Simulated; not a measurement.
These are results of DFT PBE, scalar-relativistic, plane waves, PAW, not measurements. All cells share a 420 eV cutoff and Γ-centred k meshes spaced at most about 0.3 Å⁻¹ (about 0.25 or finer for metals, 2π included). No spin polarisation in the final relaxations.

Temperature and zero-point effects are left out.

Compare these two cells of BPd3, each relaxed at this level.

1.

```yaml
crystal:
  lattice:
    - [4.32705, 0.00000, 0.00000]
    - [0.00000, 4.32705, 0.00000]
    - [0.00000, 0.00000, 2.88175]
  atoms:
    - { symbol: B, position: [0.00000, 0.00000, 0.00000] }
    - { symbol: Pd, position: [0.50000, 0.50000, 0.00000] }
    - { symbol: Pd, position: [0.50000, 0.00000, 0.50000] }
    - { symbol: Pd, position: [0.00000, 0.50000, 0.50000] }
```

2.

```yaml
crystal:
  lattice:
    - [4.26652, 0.00000, 0.00000]
    - [-2.13326, 3.69492, 0.00000]
    - [0.00000, 0.00000, 4.00243]
  atoms:
    - { symbol: B, position: [0.00000, 0.00000, 0.00000] }
    - { symbol: Pd, position: [0.00000, 0.00000, 0.50000] }
    - { symbol: Pd, position: [0.33333, 0.66667, 0.00000] }
    - { symbol: Pd, position: [0.66667, 0.33333, 0.00000] }
```

Task: Which would you expect to be lower, and how large is the difference?

Result: Cell 2 is lower, by 88 meV/atom. Cell 1 has B and Pd ordered on bcc sites, space group P4/mmm (No. 123), 13.5 Å³/atom and no gap on its mesh; cell 2 has space group P6/mmm (No. 191), 15.8 Å³/atom and no gap. Counting Pd atoms around B (those within 1.25 times the shortest such distance or 1.15 times the sum of covalent radii; a plus sign parts nearer from farther groups), cell 1 has B 8+4 and cell 2 has B 2+6. The lower one is the more open, so pressure narrows the difference. Even the lower one lies +0.37 eV/atom against the reference forms of the elements (uncorrected), so neither is stable at this level. In cell 1, B is surrounded by 8 Pd at 2.60 Å, 2 B at 2.88 Å and 4 Pd at 3.06 Å; around Pd on a site of symmetry 4/mmm lie 8 Pd at 2.60 Å, 2 Pd at 2.88 Å and 4 B at 3.06 Å; around Pd on a site of symmetry mmm lie 4 B at 2.60 Å, 4 Pd at 2.60 Å, 2 Pd at 2.88 Å and 4 Pd at 3.06 Å. In cell 2, around B lie 2 Pd at 2.00 Å and 6 Pd at 2.46 Å; Pd on a site of symmetry 6/mmm is surrounded by 2 B at 2.00 Å; Pd on a site of symmetry -6m2 is surrounded by 3 B at 2.46 Å and 3 Pd at 2.46 Å. Both come from invented guesses. The part of the Crystallography Open Database at hand lists BPd3 in space group No. 62, which no cell shown has.

Cells relaxed within their symmetry can be saddle points.

Time and hardware: of two of the runs behind this (PBE cell relaxation; inputs of 4 atoms), the shorter needed 3.1 min of wall time and the longer 7.7 min, on one thread of Intel Xeon at 2.5 GHz (Skylake/Cascade Lake). Launch command: `dft run input.yaml --threads 1 --pin off --max-ram 2560MiB --backend cpu --events-out ev --progress --plain --runs-dir out`. The hosts were shared with other jobs. The program was a development build.
